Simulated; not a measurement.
Relaxing vanadium (beta-Sn type)

Method: DFT, PBE, plane waves (420 eV) with PAW, scalar-relativistic.

k-point mesh 14×14×9, Fermi-Dirac smearing 0.05 eV, starting moments 1.00 ×2 μB. Cell and atoms relax.

Starting structure:

```xyz
2
Lattice="-2.3690 2.3690 1.2935 2.3690 -2.3690 1.2935 2.3690 2.3690 -1.2935" Properties=species:S:1:pos:R:3 pbc="T T T"
V     0.0000    0.0000    0.0000
V     0.0000    2.3690    0.6467
```

Task: What cell does the relaxation end in?

Result: Fddd with a = 2.449 Å, b = 4.984 Å, c = 8.935 Å; 13.63 Å³ per atom against 14.52 at the start (-6.1 %).

The cell has left the beta-Sn structure type; it ends in Fddd.

Task: How much energy does the relaxation gain?

Result: 376.7 meV per atom.

The k-point mesh keeps fewer symmetry operations than the starting structure has, so the cell can leave it.

Task: Which magnetic state does it end in?

Result: non-magnetic.

Run time: a run of the PBE relaxation behind this (2 atoms in its input) needed 3.3 min (wall time) on 2 threads of AMD EPYC 9R14 (Zen 4), with a peak memory of 0.72 GiB. The host was shared, so the time is rough. The program was a development build.
